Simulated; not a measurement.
Method: DFT PBE, scalar-relativistic, plane waves, PAW. Settings: cutoff 420 eV, Γ-centred meshes spaced at most about 0.3 Å⁻¹, and about 0.25 Å⁻¹ or finer for metals (2π included), Gaussian smearing. No spin polarisation.

Temperature and zero-point effects are left out.

Compare these two cells of Lu₅N, each relaxed at this level.

A. Space group F-43m (No. 216), cubic, a = 8.753 Å. Lu on a site of symmetry -43m has 12 Lu at 3.63 Å and 4 N at 3.79 Å; around Lu on a site of symmetry 3m lie 6 Lu at 3.07–3.12 Å, 3 Lu at 3.63 Å and 3 N at 3.63 Å; N is surrounded by 16 Lu at 3.63–3.79 Å (long against covalent radii, as for large ions).

B. Space group P6/mmm (No. 191), hexagonal, a = 6.045 Å, c = 5.799 Å. Lu on a site of symmetry mmm is surrounded by 4 Lu at 3.02 Å and 4 Lu at 3.38 Å; around Lu on a site of symmetry -6m2 lie 9 Lu at 3.38–3.49 Å and 3 N at 3.49 Å; N has 6 Lu at 3.49 Å and 12 Lu at 4.19 Å.

**Question.** Which would you expect to be lower, and how large is the difference?

**Answer.** A is lower, by 272 meV/atom. A has space group F-43m (No. 216), 27.9 Å³/atom and no gap on its mesh; B has space group P6/mmm (No. 191), 30.6 Å³/atom and no gap. Counting Lu atoms around N (those within 1.25 times the shortest such distance or 1.15 times the sum of covalent radii, 1.27 where that leaves under three; a plus sign parts nearer from farther groups; the shortest distance is added where it exceeds 1.18 times the sum of covalent radii), A has N 16 from 3.6 Å and B has N 6+12 from 3.5 Å. The denser one is the lower, and pressure would at first widen the difference. Even the lower one lies +1.14 eV/atom against the reference forms of the elements (uncorrected), so neither is stable at this level. Both come from invented guesses. The lowest form computed isn't among them: it has space group P6/mmm (No. 191), 25.1 Å³/atom and lies 0.30 eV/atom below the best shown.

Cells relaxed within their symmetry can be saddle points. Some types were kept out of the candidates beforehand, so the set may lack a known form.
